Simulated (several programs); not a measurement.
# What each method gives for AlP (h-MgO type)

AlP, h-MgO type, relaxed with r2SCAN in the unnamed code, was computed with several methods. Space group P6_3/mmc (No. 194), hexagonal; conventional cell a = 4.049 Å, c = 5.530 Å, 19.63 Å³ an atom. Al is surrounded by 5 P at 2.34–2.77 Å; P is surrounded by 5 Al at 2.34–2.77 Å. No spin polarisation and no zero-point or thermal motion; the cell was built from a prototype and may be hypothetical.

Space group P6_3/mmc (No. 194). a = 4.049 Å, b = 4.049 Å, c = 5.530 Å, α = 90.00°, β = 90.00°, γ = 120.00°

| atom | site | symmetry | x | y | z |
| --- | --- | --- | --- | --- | --- |
| Al | 2c | -6m2 | 0.3333 | 0.6667 | 0.2500 |
| P | 2d | -6m2 | 0.6667 | 0.3333 | 0.2500 |

Gaps and times are for a single point on this cell; volume and bulk modulus come from each method's own relaxation or energy curve at fixed shape, which is too stiff where a cell has free coordinates or axes. Times are rough, from shared hosts (Arm Neoverse V2). A double dagger marks a value from a curve with shape and coordinates held. A star marks a curve whose lowest point is an end point. PM6 (MOPAC), PM7 (MOPAC), GFN1-xTB (tblite), GFN2-xTB (tblite) treat a cluster of cells at its zone centre, which samples few k points: where these miss a band edge, the gap comes out too large for that reason alone. Gaps from k meshes are read at a limited set of points (mesh, symmetry points, PBE's band edges), so each method's own least gap may be somewhat smaller. xTB and the PM methods were fitted mostly to molecules, and can miss a solid's gap by electronvolts. Minimal bases can be far off for gaps. Times of the plane-wave ladder aren't listed, since it ran on unlike processors and cards. Curves at held shape can't give the bulk modulus of a layered or molecular crystal, so none is listed. d marks a direct gap, i an indirect one (no mark: not told apart), a dash a value that wasn't computed or didn't pass its checks.

```
                              method              kind      gap (eV)  own volume (Å³/atom)  bulk modulus (GPa)  atoms computed  processor time
                              PBEsol         semilocal             –                 19.44                   –               4               –
light PBE (260 eV and a coarse mesh)  light plane-wave  overlap 0.55                     –                   –               4          0.86 s
                                 PBE         semilocal  overlap 0.53                 19.89                   –               4               –
                      PBE/SZV (CP2K)       small basis  overlap 0.45               21.52*‡                   –               4               –
                   GFN1-xTB (tblite)     tight binding          0.24                     –                   –         cluster               –
                   GFN2-xTB (tblite)     tight binding          0.91                20.16‡                   –         cluster               –
                     PBE/DZVP (CP2K)       small basis  overlap 0.51                20.04‡                   –               4               –
                                 LDA         semilocal  overlap 0.56                 19.07                   –               4               –
                              r2SCAN         semilocal  overlap 0.44                 19.63                   –               4               –
                         PM7 (MOPAC)    semi-empirical             0                19.89‡                   –         cluster               –
                         PM6 (MOPAC)    semi-empirical          2.74                     –                   –         cluster               –
              PBE/single zeta (GPAW)       small basis  overlap 0.69                     –                   –               4               –
                                PBE0            hybrid        0.80 i                     –                   –               4               –
                               HSE06            hybrid  overlap 0.25                 19.60                   –               4               –
```

Volumes against r2SCAN's: PBEsol -1.0 %, PBE +1.3 %, LDA -2.8 %, HSE06 -0.1 %.

With PBE and r2SCAN the bands overlap or touch, or nearly. Semilocal functionals can close a real gap, so this doesn't show a metal; small gaps of other methods may in turn close between the points read or with spin-orbit coupling, and the solid may be a semimetal.
